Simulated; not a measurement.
**Ga₂AsN (ordering on wurtzite): the band gap by level of theory**

All numbers come from a plane-wave code. These are computed values for a non-magnetic cell that may be hypothetical; none is a measurement.

Ga₂AsN, ordered on the wurtzite lattice (Cm) with 8 atoms a cell, relaxed with r2SCAN. It is monoclinic, Cm (No. 8); a = 13.177 Å, b = 3.606 Å, c = 6.219 Å, β = 116.9° in the conventional setting, 16.47 Å³ an atom. Around N lie 4 Ga at 2.03–2.10 Å; around N lie 4 Ga at 1.95–2.12 Å; around Ga lie 3 N at 2.03–2.12 Å and 1 As at 2.45 Å; around Ga lie 2 N at 2.09–2.10 Å and 2 As at 2.35 Å; around As lie 4 Ga at 2.35–2.41 Å; around As lie 4 Ga at 2.32–2.45 Å; around Ga lie 1 N at 1.95 Å and 3 As at 2.32–2.36 Å; around Ga lie 2 N at 2.06 Å and 2 As at 2.37–2.41 Å.

```cif
data_structure
_symmetry_space_group_name_H-M 'Cm'
_symmetry_Int_Tables_number 8
_cell_length_a 13.1769
_cell_length_b 3.6063
_cell_length_c 6.2187
_cell_angle_alpha 90.000
_cell_angle_beta 116.913
_cell_angle_gamma 90.000
_cell_volume 263.50
loop_
_atom_site_label
_atom_site_type_symbol
_atom_site_symmetry_multiplicity
_atom_site_Wyckoff_symbol
_atom_site_fract_x
_atom_site_fract_y
_atom_site_fract_z
_atom_site_occupancy
N1 N 2 a 0.98968 0.00000 0.65692 1
N2 N 2 a 0.76013 0.50000 0.59502 1
Ga1 Ga 2 a 0.81672 0.00000 0.50652 1
Ga2 Ga 2 a 0.58337 0.50000 0.45905 1
As1 As 2 a 0.50988 0.00000 0.18968 1
As2 As 2 a 0.73969 0.00000 0.06637 1
Ga3 Ga 2 a 0.81137 0.50000 0.94252 1
Ga4 Ga 2 a 0.53915 0.00000 0.83392 1
```

Band edges at fixed r2SCAN geometry:
```csv
level,k mesh,gap (eV),kind,edges,least direct gap (eV)
PBE,8×8×6,none (overlap 0.16),–,–,–
PBE+SOC,8×8×6,none (overlap 0.21),–,–,–
r2SCAN,8×8×6,none (overlap 0.09),–,–,–
```
All runs use a smearing of 0.02 eV.
Wave cutoffs: 420 eV, 500 eV (r2SCAN).
Points off the special ones are mesh points or PBE's searched band edges, reused at the other levels.

r2SCAN gives no gap: the lowest nominally empty band dips 0.09 eV below the top of the last filled one (its bottom at Γ–C (0.10 of the way from Γ), the top at Y₂), so the cell is a metal or semimetal at this level. With PBE+SOC the bands overlap by 0.21 eV (counted from 1, band 92 peaks at Y₂ and band 93 bottoms out at Γ–C (0.10 of the way from Γ)): no gap.

No level opens a gap, but no hybrid is among them, and semilocal functionals can close a real gap.

Only the levels marked +SOC include spin-orbit coupling.

Run times: 5 timed runs behind this (inputs of 8 atoms) took 14 s to 2.7 min of wall time each (median 57 s), on 4 threads of Intel Xeon 6975P-C (Granite Rapids). Among them: PBE band structure, 14 s; r2SCAN single point, 24 s; r2SCAN relaxation, 57 s; PBE relaxation, 65 s. Launch command: `dft run input.yaml --threads 4 --pin off --max-ram 6451MiB --backend cpu --events-out ev --progress --plain --runs-dir out`. The times give a sense of scale, and aren't a controlled comparison. The hosts were shared with other jobs. The program was a development build.
